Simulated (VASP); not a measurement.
# Er: interstitial Li from one void to a neighbouring one, part 2 of 5

Aim: the barrier for one hop in Er: interstitial Li from one void to a neighbouring one. The start is a cell from a database of measured crystal structures.

VASP 6.6.1, plane waves and PAW; the level of theory is named at each step.

Still holding for the runs below: The data set Er_3 holds the 4f electrons frozen in the core, so no f bands or f moments appear.

So far. Step 2 (Relax the host): The run ended after 5 ionic steps, 0.002 eV below its first step, once forces and stress met EDIFFG = -0.02.

## Step 3: Relax the start

This step: PBE, 4f electrons in the core; plane waves and PAW (Er_3, Li) (VASP 6.6.1).

System of this step: LiEr24. The cell holds 25 atoms: 24 Er and 1 Li. Its edges and angles: a = 8.320 Å, b = 8.320 Å, c = 19.799 Å, α = 124.0°, β = 124.0°, γ = 96.5°. It derives from Er. Nearest the centre at fractional (0.125, 0.125, 0.000): Li25 at 1.38 Å, Er13 at 2.04 Å, Er23 at 2.07 Å, Er22 at 2.09 Å, Er11 at 3.44 Å, Er2 at 3.44 Å, Er12 at 3.45 Å, Er10 at 3.46 Å.

A path needs two true minima; the start is relaxed with symmetry off.

Input file INCAR:

```
SYSTEM = LiEr24
PREC = Normal
ENCUT = 280
EDIFF = 1E-05
NELM = 120
ISMEAR = 1
SIGMA = 0.15
LREAL = Auto
ALGO = Fast
GGA = PE
NBANDS = 126
LASPH = .TRUE.
LORBIT = 11
LWAVE = .FALSE.
LCHARG = .FALSE.
KPAR = 3
IBRION = 2
NSW = 60
ISIF = 2
EDIFFG = -0.05
POTIM = 0.4
MAXMIX = 40
ISYM = 0
```

Input file POSCAR:

```
LiEr24
1.0
   -5.3741798618      3.1027841899      5.5426169445
    5.3741798618     -3.1027841899      5.5426169445
    5.3741798616      9.3083525697    -16.6278508335
Er Li
24 1
Direct
    0.5449108448      0.7112180782      0.1683121909
    0.0453898986      0.2069603514      0.1669131835
    0.0441973213      0.7084288389      0.3337702119
    0.5427446496      0.2101864753      0.3336527879
    0.5402717816      0.7051454362      0.4990522997
    0.0412670364      0.2095411465      0.5006211617
    0.0408524488      0.7057511663      0.6655247450
    0.5476536541      0.2114657523      0.6684955796
    0.5352632193      0.6974067581      0.8277668752
    0.0427473119      0.2078913166      0.8332848144
    0.0374014460      0.7117712348      0.0001784108
    0.5449472336      0.2162733949      0.0029426760
    0.4533238725      0.2878783510      0.1635326478
    0.9531450070      0.7887604358      0.1647902669
    0.9551111832      0.2897658593      0.3317438801
    0.4575345723      0.7910770649      0.3334795139
    0.4617843611      0.2953388422      0.5019884844
    0.9597866852      0.7896572113      0.5004177649
    0.9565289404      0.2940432578      0.6657574771
    0.4537423878      0.7890320252      0.6646356964
    0.4574404502      0.2904851983      0.8338232599
    0.9581344661      0.7880553627      0.8326246833
    0.9578064525      0.2905731788      0.0014430407
    0.4617434641      0.7938133614      0.0022101408
    0.0028816842     -0.0005936072      0.0004578466
```

Input file KPOINTS:

```
Automatic mesh
0
Gamma
3 3 3
0 0 0
```

The projector-augmented-wave data sets are Er_3 and Li (PBE family, release 64).

On the command line:

```console
$ mpirun -np 3 vasp_std
```

Log:

```text
[banner, memory and clock lines left out]
running    3 mpi-ranks, on    1 nodes
 distrk:  each k-point on    1 cores,    3 groups
 distr:  one band on    1 cores,    1 groups

 POSCAR found type information on POSCAR ErLi
 POSCAR found :  2 types and      25 ions
 LDA part: xc-table for (Slater+PW92), standard interpolation
 POSCAR, INCAR and KPOINTS ok, starting setup
 FFT: planning ... GRIDC
 FFT: planning ... GRID_SOFT
 FFT: planning ... GRID
 WAVECAR not read
 entering main loop
       N       E                     dE             d eps       ncg     rms          rms(c)
DAV:   1     0.146438474930E+04    0.14644E+04   -0.69985E+04  6308   0.134E+03
DAV:   2     0.943292458486E+02   -0.13701E+04   -0.13452E+04  6092   0.107E+03
DAV:   3    -0.715939298065E+02   -0.16592E+03   -0.15744E+03  6700   0.242E+02
DAV:   4    -0.986783177771E+02   -0.27084E+02   -0.23725E+02  5664   0.973E+01
DAV:   5    -0.107386062134E+03   -0.87077E+01   -0.80293E+01  6192   0.208E+01    0.872E+01
RMM:   6    -0.106445600565E+03    0.94046E+00   -0.21070E+01  5332   0.167E+01    0.536E+01
RMM:   7    -0.107534031254E+03   -0.10884E+01   -0.65731E+00  4045   0.155E+01    0.310E+01
RMM:   8    -0.105675064680E+03    0.18590E+01   -0.53306E+00  5660   0.880E+00    0.402E+00
RMM:   9    -0.105867530490E+03   -0.19247E+00   -0.30111E+00  5730   0.348E+00    0.155E+00
RMM:  10    -0.106009114638E+03   -0.14158E+00   -0.15840E+00  4811   0.244E+00    0.921E-01
RMM:  11    -0.106114416932E+03   -0.10530E+00   -0.10719E+00  5709   0.141E+00    0.538E-01
RMM:  12    -0.106195769251E+03   -0.81352E-01   -0.80672E-01  5581   0.956E-01    0.240E-01
RMM:  13    -0.106258098914E+03   -0.62330E-01   -0.61294E-01  5717   0.671E-01    0.158E-01
RMM:  14    -0.106308933390E+03   -0.50834E-01   -0.50254E-01  4067   0.601E-01    0.190E-01
RMM:  15    -0.106348749581E+03   -0.39816E-01   -0.39434E-01  4939   0.557E-01    0.139E-01
RMM:  16    -0.106382555167E+03   -0.33806E-01   -0.33397E-01  5029   0.407E-01    0.859E-02
RMM:  17    -0.106409600935E+03   -0.27046E-01   -0.26663E-01  3771   0.358E-01    0.106E-01
RMM:  18    -0.106432981883E+03   -0.23381E-01   -0.23138E-01  3892   0.351E-01    0.414E-02
RMM:  19    -0.106451692478E+03   -0.18711E-01   -0.18419E-01  4330   0.340E-01    0.391E-02
RMM:  20    -0.106468434142E+03   -0.16742E-01   -0.16516E-01  4055   0.307E-01    0.145E-01
RMM:  21    -0.106482342842E+03   -0.13909E-01   -0.13556E-01  3726   0.240E-01    0.296E-01
RMM:  22    -0.106494094374E+03   -0.11752E-01   -0.11849E-01  3691   0.236E-01    0.243E-01
RMM:  23    -0.106504060286E+03   -0.99659E-02   -0.98153E-02  3997   0.234E-01    0.292E-01
RMM:  24    -0.106512868339E+03   -0.88081E-02   -0.87002E-02  4098   0.211E-01    0.333E-01
RMM:  25    -0.106519900021E+03   -0.70317E-02   -0.71798E-02  3558   0.175E-01    0.275E-01
RMM:  26    -0.106526423617E+03   -0.65236E-02   -0.64832E-02  3635   0.176E-01    0.289E-01
RMM:  27    -0.106531872892E+03   -0.54493E-02   -0.53844E-02  3743   0.178E-01    0.312E-01
RMM:  28    -0.106536789846E+03   -0.49170E-02   -0.48628E-02  3686   0.159E-01    0.337E-01
RMM:  29    -0.106540920974E+03   -0.41311E-02   -0.40847E-02  3291   0.125E-01    0.357E-01
RMM:  30    -0.106544639075E+03   -0.37181E-02   -0.36831E-02  3176   0.121E-01    0.376E-01
[...]
RMM:  68    -0.106571295028E+03   -0.20689E-04   -0.43429E-04  3415   0.617E-02    0.435E-01
RMM:  69    -0.106571301946E+03   -0.69178E-05   -0.37995E-04  3966   0.803E-02    0.417E-01
RMM:  70    -0.106571306842E+03   -0.48968E-05   -0.34168E-04  2791   0.446E-02    0.401E-01
RMM:  71    -0.106571253447E+03    0.53395E-04   -0.23565E-04  2722   0.440E-02    0.365E-01
RMM:  72    -0.106571262062E+03   -0.86145E-05   -0.29021E-04  2981   0.512E-02    0.357E-01
RMM:  73    -0.106571280807E+03   -0.18745E-04   -0.20469E-04  2568   0.520E-02    0.355E-01
RMM:  74    -0.106571301128E+03   -0.20321E-04   -0.19717E-04  2787   0.749E-02    0.356E-01
RMM:  75    -0.106571320251E+03   -0.19124E-04   -0.17040E-04  3700   0.838E-02    0.359E-01
RMM:  76    -0.106571347402E+03   -0.27150E-04   -0.14132E-04  2504   0.490E-02    0.358E-01
RMM:  77    -0.106571348645E+03   -0.12437E-05   -0.12357E-04  2430   0.515E-02    0.356E-01
RMM:  78    -0.106571357911E+03   -0.92656E-05   -0.10397E-04  2910   0.795E-02    0.362E-01
RMM:  79    -0.106571363598E+03   -0.56870E-05   -0.78943E-05  3636   0.808E-02
   1 F= -.10657136E+03 E0= -.10657499E+03  d E =-.106571E+03
 curvature:   0.00 expect dE= 0.000E+00 dE for cont linesearch  0.000E+00
 trial: gam= 0.00000 g(F)=  0.836E+00 g(S)=  0.000E+00 ort = 0.000E+00 (trialstep = 0.100E+01)
 search vector abs. value=  0.836E+00
 bond charge predicted
       N       E                     dE             d eps       ncg     rms          rms(c)
DAV:   1    -0.106463636320E+03    0.10772E+00   -0.77174E+01  5480   0.996E+01    0.557E+00
RMM:   2    -0.107301534031E+03   -0.83790E+00   -0.78791E+00  5555   0.118E+01    0.413E+00
RMM:   3    -0.107245115085E+03    0.56419E-01   -0.13816E+00  5634   0.553E+00    0.234E+00
RMM:   4    -0.107239263206E+03    0.58519E-02   -0.22125E-01  4893   0.272E+00    0.142E+00
RMM:   5    -0.107242198893E+03   -0.29357E-02   -0.12430E-01  5742   0.141E+00    0.107E+00
RMM:   6    -0.107242618924E+03   -0.42003E-03   -0.51257E-02  4795   0.109E+00    0.863E-01
RMM:   7    -0.107242567949E+03    0.50975E-04   -0.29585E-02  5113   0.946E-01    0.759E-01
RMM:   8    -0.107245075338E+03   -0.25074E-02   -0.24973E-02  5733   0.439E-01    0.822E-01
RMM:   9    -0.107245959981E+03   -0.88464E-03   -0.88002E-03  5170   0.306E-01    0.827E-01
RMM:  10    -0.107246498719E+03   -0.53874E-03   -0.71715E-03  4548   0.242E-01    0.791E-01
RMM:  11    -0.107246679983E+03   -0.18126E-03   -0.41407E-03  4618   0.224E-01    0.730E-01
RMM:  12    -0.107246903103E+03   -0.22312E-03   -0.35457E-03  4854   0.147E-01    0.694E-01
RMM:  13    -0.107247288800E+03   -0.38570E-03   -0.34344E-03  5014   0.288E-01    0.674E-01
RMM:  14    -0.107247249537E+03    0.39263E-04   -0.17643E-03  4216   0.167E-01    0.628E-01
RMM:  15    -0.107247348350E+03   -0.98813E-04   -0.13227E-03  4440   0.125E-01    0.628E-01
RMM:  16    -0.107247456908E+03   -0.10856E-03   -0.87403E-04  3649   0.744E-02    0.637E-01
RMM:  17    -0.107247526932E+03   -0.70024E-04   -0.72771E-04  3756   0.102E-01    0.633E-01
RMM:  18    -0.107248496004E+03   -0.96907E-03   -0.71675E-03  6762   0.570E-01    0.740E-01
RMM:  19    -0.107247955610E+03    0.54039E-03   -0.16114E-03  5096   0.233E-01    0.635E-01
RMM:  20    -0.107247833923E+03    0.12169E-03   -0.11096E-03  4488   0.164E-01    0.582E-01
RMM:  21    -0.107247563083E+03    0.27084E-03   -0.28312E-04  4027   0.102E-01    0.515E-01
RMM:  22    -0.107247210858E+03    0.35223E-03   -0.45698E-04  4283   0.135E-01    0.406E-01
RMM:  23    -0.107247260635E+03   -0.49777E-04   -0.22056E-03  5628   0.284E-01    0.342E-01
RMM:  24    -0.107247437506E+03   -0.17687E-03   -0.10813E-03  4812   0.192E-01    0.361E-01
RMM:  25    -0.107247512294E+03   -0.74788E-04   -0.53683E-04  4555   0.133E-01    0.364E-01
RMM:  26    -0.107247441019E+03    0.71274E-04   -0.29719E-04  3780   0.841E-02    0.349E-01
RMM:  27    -0.107247309386E+03    0.13163E-03   -0.22822E-04  4487   0.105E-01    0.330E-01
RMM:  28    -0.107247180241E+03    0.12914E-03   -0.78993E-05  3868   0.925E-02    0.296E-01
RMM:  29    -0.107247023737E+03    0.15650E-03   -0.54049E-05  3426   0.837E-02    0.254E-01
RMM:  30    -0.107246888099E+03    0.13564E-03   -0.18912E-04  4499   0.123E-01    0.198E-01
RMM:  31    -0.107246853395E+03    0.34703E-04   -0.92137E-05  4194   0.882E-02    0.171E-01
RMM:  32    -0.107246829659E+03    0.23736E-04   -0.19902E-05  3024   0.522E-02    0.156E-01
RMM:  33    -0.107246753971E+03    0.75688E-04   -0.15556E-04  4481   0.177E-01    0.956E-02
RMM:  34    -0.107246764803E+03   -0.10831E-04   -0.15801E-04  4237   0.116E-01    0.949E-02
RMM:  35    -0.107246767048E+03   -0.22453E-05   -0.98237E-05  4661   0.106E-01
   2 F= -.10724677E+03 E0= -.10725151E+03  d E =-.675403E+00
[... from here on, the cycles between the ionic steps are left out ...]
   3 F= -.10776179E+03 E0= -.10776151E+03  d E =-.119043E+01
   4 F= -.10777373E+03 E0= -.10777254E+03  d E =-.120236E+01
   5 F= -.10777389E+03 E0= -.10777246E+03  d E =-.120252E+01
   6 F= -.10782630E+03 E0= -.10782507E+03  d E =-.524082E-01
   7 F= -.10789875E+03 E0= -.10789749E+03  d E =-.124858E+00
   8 F= -.10790010E+03 E0= -.10789881E+03  d E =-.126215E+00
   9 F= -.10791668E+03 E0= -.10791605E+03  d E =-.165814E-01
 trial-energy change:   -0.016581  1 .order   -0.016290   -0.020837   -0.011744
 step:   4.4639(harm=  5.2703)  dis= 0.02142  next Energy=  -107.922453 (dE=-0.223E-01)
 bond charge predicted
       N       E                     dE             d eps       ncg     rms          rms(c)
DAV:   1    -0.107867684650E+03    0.48997E-01   -0.50208E+00  5392   0.270E+01    0.960E-01
RMM:   2    -0.107911666151E+03   -0.43982E-01   -0.45132E-01  5740   0.268E+00    0.491E-01
RMM:   3    -0.107921267944E+03   -0.96018E-02   -0.83821E-02  5758   0.103E+00    0.330E-01
RMM:   4    -0.107922800584E+03   -0.15326E-02   -0.14386E-02  5758   0.449E-01    0.326E-01
RMM:   5    -0.107923414630E+03   -0.61405E-03   -0.54108E-03  5644   0.184E-01    0.338E-01
RMM:   6    -0.107923789019E+03   -0.37439E-03   -0.23569E-03  5641   0.170E-01    0.354E-01
RMM:   7    -0.107923958674E+03   -0.16965E-03   -0.13766E-03  4259   0.786E-02    0.367E-01
RMM:   8    -0.107924011212E+03   -0.52538E-04   -0.75521E-04  3791   0.116E-01    0.377E-01
RMM:   9    -0.107924355602E+03   -0.34439E-03   -0.77191E-04  5292   0.217E-01    0.397E-01
RMM:  10    -0.107924581093E+03   -0.22549E-03   -0.42590E-04  4370   0.886E-02    0.408E-01
RMM:  11    -0.107924660607E+03   -0.79514E-04   -0.26935E-04  3774   0.922E-02    0.414E-01
RMM:  12    -0.107924682701E+03   -0.22093E-04   -0.23277E-04  4463   0.847E-02    0.414E-01
RMM:  13    -0.107925156793E+03   -0.47409E-03   -0.60772E-04  6300   0.257E-01    0.475E-01
RMM:  14    -0.107925650263E+03   -0.49347E-03   -0.30677E-04  5366   0.130E-01    0.468E-01
RMM:  15    -0.107925435024E+03    0.21524E-03   -0.80347E-05  3067   0.857E-02    0.450E-01
RMM:  16    -0.107925147979E+03    0.28705E-03   -0.51829E-05  2613   0.531E-02    0.420E-01
RMM:  17    -0.107924639279E+03    0.50870E-03   -0.27925E-04  5164   0.172E-01    0.363E-01
RMM:  18    -0.107923392808E+03    0.12465E-02   -0.31967E-03  6764   0.614E-01    0.211E-01
RMM:  19    -0.107923386997E+03    0.58106E-05   -0.33895E-04  5652   0.687E-02    0.192E-01
RMM:  20    -0.107923386556E+03    0.44102E-06   -0.56633E-05  2960   0.335E-02
  10 F= -.10792339E+03 E0= -.10792337E+03  d E =-.232833E-01
 curvature:  -3.14 expect dE=-0.305E-02 dE for cont linesearch -0.604E-03
 trial: gam=-0.01871 g(F)=  0.971E-03 g(S)=  0.000E+00 ort = 0.150E-02 (trialstep = 0.273E+01)
 search vector abs. value=  0.919E-03
 reached required accuracy - stopping structural energy minimisation
```

The job ended after 53 min (3 MPI ranks of Intel Xeon 6975P-C (Granite Rapids), shared host; peak memory 1.8 GiB).

Parts of OUTCAR (step 3):

```text
 Found     14 irreducible k-points:

   k-points           NKPTS =     14   k-points in BZ     NKDIM =     14   number of bands    NBANDS=    126

   dimension x,y,z NGX =    36 NGY =   36 NGZ =   84
   dimension x,y,z NGXF=    72 NGYF=   72 NGZF=  168

   ENCUT  =  280.0 eV  20.58 Ry    4.54 a.u.  11.35 11.35 27.01*2*pi/ulx,y,z

   NELECT =     217.0000    total number of electrons

 E-fermi :   2.9956

 k-point     1 :       0.0000    0.0000    0.0000
  band No.  band energies     occupation
    ...
    103       2.8130      2.07090
    104       2.8230      2.06905
    105       2.8589      2.02652
    106       2.8914      1.91600
    107       3.0137      0.79745
    108       3.1097      0.04138
    109       3.1177      0.01292
    110       3.1363     -0.03497
    111       3.1402     -0.04204
    112       3.1644     -0.06745
    ...

 k-point     2 :       0.3333    0.0000    0.0000
  band No.  band energies     occupation
    ...
    105       2.8416      2.05531
    106       2.8586      2.02718
    107       2.8719      1.99216
    108       2.8751      1.98161
    109       2.9869      1.09777
    110       3.0592      0.34870
    111       3.1398     -0.04139
    112       3.2205     -0.05536
    113       3.2550     -0.03457
    114       3.2763     -0.02368
    ...

  Total        6.9118338      6.6350638      4.4623893     -0.2372138     -0.0423380      0.0952727
  in kB       14.9773593     14.3776222      9.6696203     -0.5140222     -0.0917428      0.2064479
  external PRESSURE =      13.0082006 kB  Pullay stress =       0.0000000 kB

  energy-cutoff  :      280.00
  volume of cell :      739.38
      direct lattice vectors                 reciprocal lattice vectors
    -5.374179862  3.102784190  5.542616944    -0.000000000  0.161145594  0.090210095
     5.374179862 -3.102784190  5.542616944     0.139556178  0.080572797  0.090210095
     5.374179862  9.308352570-16.627850833     0.046518726  0.080572797  0.000000000

 POSITION                                       TOTAL-FORCE (eV/Angst)
 -----------------------------------------------------------------------------------
      1.76805      1.03316      4.14593        -0.046653     -0.005648      0.003425
      2.00796      1.15019     -1.47616         0.016523     -0.020838      0.006584
      5.40676      1.10069     -1.34544        -0.007057     -0.008013      0.003031
     -0.00493      4.09294     -1.37604         0.007093     -0.027244     -0.007909
      3.61787      4.16688     -1.40295        -0.020480      0.002258     -0.013369
      3.57506      4.08739     -6.94584        -0.008725      0.022013     -0.003582
      7.12394      4.07395     -6.88655        -0.004902      0.003695      0.006046
      1.82546      7.26565     -6.91844         0.027619      0.011126     -0.009416
      5.38053      6.98762     -7.02088         0.027831     -0.001117      0.002519
      5.36083      7.26510    -12.48449        -0.011148      0.033610      0.002047
      3.39486     -1.95908      4.11562        -0.015016      0.005564      0.040241
      3.54756     10.35976    -12.47367         0.035548     -0.010110     -0.030483
     -0.00974      2.31870      1.47748        -0.026135      0.015238     -0.007109
      0.01701      2.04791      6.92699         0.002482     -0.046399      0.010577
     -1.75420      5.23432      1.34777         0.001729     -0.010175     -0.012510
      3.54868      2.04555      1.37536        -0.030017     -0.012080      0.001582
      1.75145      5.14594     -4.13922         0.016734     -0.008830      0.005611
      1.79370      5.21552      1.40636         0.010871     -0.001135     -0.001412
     -0.04166      8.21318     -4.19955         0.017503     -0.008507     -0.004679
      5.37462      5.21640     -4.16737        -0.002397      0.023992      0.005341
      3.60779      8.27004     -9.69931         0.040493      0.022590      0.010382
      3.35165      8.15884     -4.06182        -0.025096      0.001432     -0.011687
     -3.38829      1.95943      6.95542         0.006521     -0.006830     -0.035019
      7.19724      8.25108     -9.70415        -0.023437      0.029106      0.025060
     10.73656      6.20136    -11.07742         0.010113     -0.003698      0.014730
 -----------------------------------------------------------------------------------
    total drift:                               -0.000844      0.001125      0.001167

  FREE ENERGIE OF THE ION-ELECTRON SYSTEM (eV)
  ---------------------------------------------------
  free  energy   TOTEN  =      -107.9233865561 eV

  energy  without entropy=     -107.9233299756  energy(sigma->0) =     -107.92336770

 total charge
# of ion       s       p       d       tot
------------------------------------------
    1        0.515   6.529   1.078   8.122
    2        0.510   6.552   1.088   8.151
    3        0.517   6.541   1.114   8.172
    4        0.510   6.531   1.075   8.117
    5        0.514   6.543   1.087   8.144
    6        0.514   6.543   1.087   8.145
    7        0.517   6.542   1.114   8.172
    8        0.510   6.531   1.074   8.115
    9        0.511   6.552   1.090   8.153
   10        0.515   6.530   1.077   8.122
   11        0.519   6.548   1.138   8.204
   12        0.515   6.520   1.071   8.105
   13        0.511   6.552   1.091   8.154
   14        0.515   6.529   1.077   8.121
   15        0.517   6.541   1.112   8.170
   16        0.511   6.531   1.076   8.119
   17        0.515   6.543   1.087   8.145
   18        0.515   6.543   1.088   8.145
   19        0.517   6.542   1.114   8.173
   20        0.510   6.531   1.075   8.116
   21        0.515   6.530   1.077   8.121
   22        0.512   6.552   1.094   8.157
   23        0.519   6.548   1.139   8.206
   24        0.514   6.519   1.069   8.102
   25        0.187   0.231   0.000   0.418
--------------------------------------------------
tot         12.524 157.153  26.191 195.868

[... 1 part as in an earlier step ...]

[... 7 further parts left out ...]
```

This run has no spin polarisation. Its electron count is odd, so without a moment it is a metal by construction.

Relaxation path:

```
step  energy less that of the first step (eV)  largest force (eV/Å)
   1                                   0.0000                2.1099
   2                                  -0.6754                1.3076
   3                                  -1.1904                0.3559
   4                                  -1.2024                0.4313
   5                                  -1.2025                0.4569
   6                                  -1.2549                0.3280
   7                                  -1.3274                0.1435
   8                                  -1.3287                0.1849
   9                                  -1.3453                0.0916
  10                                  -1.3520                0.0479
```

The atoms that moved most (Å):

```
atom      dx      dy      dz  length
Er13   0.001   0.283   0.088   0.297
 Er2   0.243   0.098  -0.099   0.280
Er11  -0.230   0.132  -0.034   0.267
Er22  -0.209  -0.119   0.104   0.262
 Er9   0.061  -0.214  -0.089   0.240
Er23   0.190  -0.124   0.060   0.235
Er15   0.039   0.082  -0.036   0.097
Er19  -0.059  -0.039  -0.061   0.094
```

Final coordinates:

```
Er Li
1.0
    -5.37418    3.10278    5.54262
     5.37418   -3.10278    5.54262
     5.37418    9.30835  -16.62785
Er Li
24 1
Direct
  0.54049 0.70399 0.16549
  0.05218 0.23973 0.18608
  0.05600 0.72186 0.34020
  0.53543 0.20496 0.32955
  0.54491 0.71407 0.50404
  0.03208 0.20167 0.49564
  0.03526 0.70120 0.65965
  0.54671 0.21605 0.67033
  0.49267 0.68054 0.81331
  0.04451 0.20728 0.83475
  0.05557 0.68719 0.00008
  0.54418 0.20455 0.99974
  0.50693 0.31875 0.18637
  0.95490 0.79226 0.16580
  0.96507 0.29852 0.34014
  0.45370 0.78413 0.32990
  0.45585 0.28565 0.49610
  0.96733 0.79742 0.50367
  0.94468 0.27710 0.65982
  0.46466 0.79442 0.67032
  0.45770 0.29485 0.83417
  0.94834 0.75871 0.81329
  0.94320 0.31247 0.00026
  0.45421 0.79382 0.99962
  0.00003 0.99872 0.99911
```

This step gave:

```yaml
electronic_cycles: 282
electrons: 217
free_energy_toten: -107.9234 eV
fermi_energy: 2.996 eV
```

The run ended after 10 ionic steps, 1.352 eV below its first step, once the forces on the free atoms met EDIFFG = -0.05.

(Continued in part 3 of 5.)

[Lines on the potential files, build, host, timing and source positions are cut from VASP's logs without a mark.]

[Logs are printed without paths, hosts, clocks, repeated set-up lines and the standing remarks that a program may print on its own settings, such as how far it seeks lower states.]

[Hosts, paths, dates, database ids (printed as entryN), source tags and the programs' standing remarks are cut or masked in the printed files.]

[Runs that stopped without an error message from VASP are left out.]
